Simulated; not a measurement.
All numbers below come from DFT PBE, scalar-relativistic, plane waves, PAW. Settings: cutoff 420 eV, Γ-centred meshes spaced at most about 0.3 Å⁻¹, and about 0.25 Å⁻¹ or finer for metals (2π included), Gaussian smearing. No spin polarisation in the final relaxations.

These are static total energies at zero pressure.

Compare these two cells of In2SiS, each relaxed at this level.

A. Space group P4/mmm (No. 123), tetragonal, a = 5.252 Å, c = 3.320 Å. In has 2 Si at 2.63 Å and 4 S at 3.11 Å; Si has 4 In at 2.63 Å; around S lie 8 In at 3.11 Å and 2 S at 3.32 Å.

B. Space group P4/mmm (No. 123), tetragonal, a = 3.999 Å, c = 5.595 Å. Around In on its first site lie 2 S at 2.80 Å and 4 Si at 2.83 Å; In on its second site is surrounded by 2 Si at 2.80 Å and 4 S at 2.83 Å; Si has 6 In at 2.80–2.83 Å; around S lie 6 In at 2.80–2.83 Å.

Question: Which is lower in energy, and by how much?

Answer: B is lower, by 196 meV/atom. A has space group P4/mmm (No. 123), 22.9 Å³/atom and no gap on its mesh; B has space group P4/mmm (No. 123), 22.4 Å³/atom and no gap. Counting S or Si atoms around In (for each partner element, those within 1.25 times its shortest distance or 1.15 times the sum of covalent radii, where it is the nearest in units of that sum or under 1.3; a plus sign parts groups by distance over the sum of covalent radii), A has In 2+4 and B has In 6. Both come from invented guesses.

Cells relaxed within their symmetry can be saddle points. The P4/mmm cell of In2SiS came from shaking the P4/mmm one.

Run times: of two of the runs behind this (PBE cell relaxation; inputs of 4 atoms), the shorter needed 41 s of wall time and the longer 89 s, on one thread of Arm Neoverse V2. Launch command: `dft run input.yaml --threads 1 --pin off --max-ram 2560MiB --backend cpu --events-out ev --progress --plain --runs-dir out`. The hosts were shared, and the program was a development build.
